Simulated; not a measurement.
This input for LaBr3 in the BiF3-type structure was spoiled on purpose:

```yaml
crystal:
  lattice:
    - [0.0, 3.7914691602, 3.7914691602]
    - [3.7914691602, 0.0, 3.7914691602]
    - [3.7914691602, 3.7914691602, 0.0]
  atoms:
    - { symbol: La, position: [0.0, 0.0, 0.0] }
    - { symbol: Br, position: [0.5, 0.5, 0.5] }
    - { symbol: Br, position: [0.25, 0.25, 0.25] }
    - { symbol: Br, position: [0.75, 0.75, 0.75] }
basis:
  ecutwfc: 420
  ecutrho_ratio: 4
kpoints:
  mp_grid: { grid: [1, 1, 1] }
hamiltonian:
  xc: pbe
scf:
  occupations: { method: gaussian, width: 0.05 }
  max_iter: 60
output:
  forces: true
  stress: true
```

Launched as:
```sh
dft run input.yaml --threads 2 --pin off --max-ram 2662MiB --backend cpu --events-out ev --progress --plain --runs-dir out
```

What the program printed:

```
SCF iter   1: F=—  HF=-14607.580572 eV  |F-HF|=—  |Δ(HF+E_count)|=         —  Δρ=6.72e-3  dr2=9.87e-2
SCF iter   2: F=—  HF=-14607.559102 eV  |F-HF|=—  |Δ(HF+E_count)|=   2.15e-2  Δρ=4.29e-3  dr2=2.86e-2
SCF iter   3: F=—  HF=-14607.553985 eV  |F-HF|=—  |Δ(HF+E_count)|=   5.12e-3  Δρ=1.64e-3  dr2=2.59e-3
SCF iter   4: F=—  HF=-14607.555028 eV  |F-HF|=—  |Δ(HF+E_count)|=   1.04e-3  Δρ=4.96e-4  dr2=2.53e-4
SCF iter   5: F=—  HF=-14607.555150 eV  |F-HF|=—  |Δ(HF+E_count)|=   1.21e-4  Δρ=1.62e-4  dr2=1.89e-5
SCF iter   6: F=—  HF=-14607.555204 eV  |F-HF|=—  |Δ(HF+E_count)|=   5.41e-5  Δρ=2.70e-5  dr2=6.65e-7
SCF iter   7: F=—  HF=-14607.555204 eV  |F-HF|=—  |Δ(HF+E_count)|=   4.23e-7  Δρ=9.17e-6  dr2=1.24e-7
SCF iter   8: F=-14607.555204 eV  HF=-14607.555204 eV  |F-HF|=3.81e-9  |Δ(HF+E_count)|=   3.71e-8  Δρ=2.24e-6  dr2=6.11e-9
```

```
SCF 1 converged in 8 iterations: F = -14607.555204 eV  dr2 = 6.11e-9
SCF converged after 8 iterations
Free energy (F): -14607.555204 eV
E sigma→0 (E₀):  -14607.555204 eV
Fermi energy:    7.574098 eV
--- Forces (eV/Å), atoms counted from 1 ---
  atom   1  La     0.00000000     0.00000000     0.00000000
  atom   2  Br     0.00000000     0.00000000     0.00000000
  atom   3  Br     0.00000000     0.00000000     0.00000000
  atom   4  Br     0.00000000     0.00000000     0.00000000
--- Stress (GPa, compression-positive) ---
       -6.670006       0.000000       0.000000
        0.000000      -6.670006       0.000000
        0.000000       0.000000      -6.670006
  P = ⅓ Tr σ = -6.6700 GPa (-66.700 kbar)
```

Problem. What is wrong with it?

Solution. One k-point for a small cell. Against the sound input: kpoints.mp_grid.grid: [8, 8, 8] → [1, 1, 1] (the cap on iterations is only a precaution).

The run converged all the same; its pressure of -7 GPa shows the fault against the sound run's. Its energy lies -372 meV/atom from the sound one. It ran for 0.41 s on 2 threads of Arm Neoverse V2, on a shared host, peak memory 0.29 GiB. The run before the change (PBE, 420 eV, 8×8×8 mesh) gave:

| run | P (GPa) | gap on the mesh (eV) | cell moment (μB) | largest force component (eV/Å) |
| --- | --- | --- | --- | --- |
| sound | 0.0 | 1.79 | – | 0.000 |
| spoiled | -6.7 | 1.72 | – | 0.000 |

The start was a prototype's sites filled with these elements. The Crystallography Open Database lists the compound in space group P63/m, so this is a trial structure.

Of that run: Kohn–Sham gaps of semilocal functionals lie under measured ones, often by a third or more. A displaced or strained copy of the relaxed cell lay 0.6 meV/atom lower, so the structure isn't a true minimum at this level.
